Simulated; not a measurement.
# Equation of state of iridium, omega (AlB2-type)

The calculation used DFT, PBE, plane waves (420 eV) with PAW, scalar-relativistic.

The cell is scaled uniformly from the relaxed one, with fractional coordinates and shape fixed. Energies are extrapolated to zero smearing, pressures are those at the given smearing. Magnetic state: non-magnetic.

```
V (Å³/atom)  E − E₀ (meV/atom)  P (GPa)
     13.162              279.6    56.98
     13.760              113.3    33.26
     14.359               25.7    14.63
     14.957               -0.1    -0.01
     15.555               22.7   -11.47
     16.154               83.4   -20.41
     16.752              173.6   -27.34
```

Fit a third-order Birch-Murnaghan equation.

V₀ = 14.95 Å³/atom, B₀ = 323 GPa, B₀′ = 5.1.

Time and hardware: 7 timed runs behind this (PBE equation of state; inputs of 3 atoms) took 9.7 to 17 s of wall time each (median 13 s), on 2 threads of Arm Neoverse V2. The hosts were shared with other jobs. The program was a development build.
